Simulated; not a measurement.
Energy ranking of Mg2CdSe3 structures

These are results of an electronic-structure code, DFT PBE, scalar-relativistic, plane waves, PAW, not measurements. All cells share a 420 eV cutoff and Γ-centred k meshes spaced at most about 0.3 Å⁻¹ (2π included). No spin polarisation.

Formation energies are uncorrected and refer to the elements' standard structures at the same level.

All energies are static (0 K, no zero-point motion). Larger cells and other orderings weren't all tried, so the list isn't exhaustive. Kohn–Sham gaps at this level usually fall short of measured ones. The reference form of Se is held partly by dispersion forces, which this level lacks.

Invented guesses were relaxed alike, and ends that match in structure were merged. ΔE counts from the first row. Coordination counts Se atoms around Cd and Mg (those within 1.25 times the shortest such distance or 1.15 times the sum of covalent radii, 1.27 where that leaves under three). The ends were matched against large subsets of the Crystallography Open Database and the Materials Project, so a missing match doesn't prove that a structure is unreported.

| # | reached from | type and space group | atoms | Å³/atom | coordination | ΔE (meV/atom) | gap on mesh (eV) | in databases |
| --- | --- | --- | --- | --- | --- | --- | --- | --- |
| 1 | Mg and Cd ordered on wurtzite sites | P6_3mc (No. 186) | 12 | 27.9 | Mg 4, Cd 4 | 0 | 1.55 | no match |
| 2 | Mg and Cd ordered on zinc blende sites | P3m1 (No. 156) | 6 | 27.9 | Mg 4, Cd 4 | 3 | 1.49 | no match |
| 3 | Mg and Cd ordered on rock salt sites | P-3m1 (No. 164) | 6 | 21.9 | Mg 6, Cd 6 | 71 | 0.88 | no match |
| 4 | Mg and Cd ordered on rock salt sites | I4/mmm (No. 139) | 6 | 21.9 | Mg 6, Cd 6 | 73 | 0.60 | no match |

The first two are tied within the noise. The first: Space group P6_3mc (No. 186), hexagonal, a = 4.301 Å, c = 20.877 Å. Around Mg on its first site lie 4 Se at 2.60–2.61 Å; around Mg on its second site lie 4 Se at 2.61 Å; around Cd lie 4 Se at 2.66–2.68 Å; around Se on its first site lie 4 Mg at 2.60–2.61 Å; around Se on its second site lie 3 Mg at 2.61 Å and 1 Cd at 2.68 Å; 1 more site not described. Its energy over the elements is −1.047 eV/atom. Whether it is stable depends on the other phases of the system, which aren't compared here. An observed structure of this formula, if there is one, may be missing.

```cif
data_structure
_symmetry_space_group_name_H-M 'P6_3mc'
_symmetry_Int_Tables_number 186
_cell_length_a 4.3008
_cell_length_b 4.3008
_cell_length_c 20.8766
_cell_angle_alpha 90.000
_cell_angle_beta 90.000
_cell_angle_gamma 120.000
_cell_volume 334.43
loop_
_atom_site_label
_atom_site_type_symbol
_atom_site_symmetry_multiplicity
_atom_site_Wyckoff_symbol
_atom_site_fract_x
_atom_site_fract_y
_atom_site_fract_z
_atom_site_occupancy
Mg1 Mg 2 b 0.66667 0.33333 0.16740 1
Mg2 Mg 2 b 0.66667 0.33333 0.83026 1
Cd1 Cd 2 b 0.66667 0.33333 0.50091 1
Se1 Se 2 b 0.66667 0.33333 0.29195 1
Se2 Se 2 b 0.66667 0.33333 0.62939 1
Se3 Se 2 b 0.66667 0.33333 0.95509 1
```

The second: Space group P3m1 (No. 156), trigonal, a = 4.291 Å, c = 10.482 Å. Mg on its first site is surrounded by 4 Se at 2.60–2.61 Å; around Mg on its second site lie 4 Se at 2.60–2.61 Å; Cd has 4 Se at 2.66–2.68 Å; around Se on its first site lie 3 Mg at 2.61 Å and 1 Cd at 2.68 Å; 2 more sites not described. Counting Se atoms around Cd and Mg, the first and the second both have Mg 4, Cd 4. Shaken at random and relaxed again, row 1 came back. Shaken at random and relaxed again, row 3 came back. Cells without such a test can be saddle points.

```xyz
6
Lattice="4.2910 0.0000 0.0000 -2.1455 3.7161 0.0000 0.0000 0.0000 10.4817" Properties=species:S:1:pos:R:3 pbc="T T T"
Mg    2.1455    1.2387    3.5135
Mg    0.0000    2.4774    6.9392
Cd    0.0000    0.0000    0.0237
Se    0.0000    0.0000    2.7005
Se    2.1455    1.2387    6.1132
Se    0.0000    2.4774    9.5345
```
